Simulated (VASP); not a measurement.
Crystal: Cr3B4.

```
Cr B
1.0
     2.96190    0.00000    0.00000
    -1.48095    2.56508    0.00000
     0.00000    0.00000    7.83614
Cr B
3 4
Cartesian
  0.0000 0.0000 2.8572
  1.4810 2.5651 4.9790
  1.4810 2.5651 7.8361
  0.0000 1.7101 6.3391
  0.0000 1.7101 1.4971
  1.4810 0.8550 1.4971
  1.4810 0.8550 6.3391
```

The cell was built by a generator and needn't be a form met in nature.

Base run:

```yaml
Program: VASP 6.6.1
Functional: PBE
Potentials_or_basis: VASP PAW PBE potentials, release 64 (Cr_pv, B)
Cutoff: 520 eV
k_mesh: 12 × 12 × 4
Occupations: gaussian, width 0.1 eV
Spin: collinear spin, ferromagnetic start
Starting_moments: "[3.0, 3.0, 3.0, 0.0, 0.0, 0.0, 0.0] μB"
```

Its results: net moment 0.14 μB per cell; site moments Cr +0.01, +0.09; B -0.00 μB.

Question: The run is repeated on the same cell with these changes: functional from PBE to r2SCAN; further incar settings from ALGO = Normal; EDIFF = 1e-07 to ALGO = Normal; EDIFF = 1e-06. What comes out?

Answer: Net moment 0.98 μB per cell; site moments Cr -0.07, +1.27; B -0.03 μB.

Of two timed runs behind this (inputs of 7 atoms), the shorter took 60 s of wall time and the longer 2 min, on 8 MPI ranks of AMD EPYC 9R45 (Zen 5). For example: r2SCAN single point, 2 min. Launch command: `mpirun -np 8 vasp_std > vasp.out`. The hosts were shared, so the times are rough.
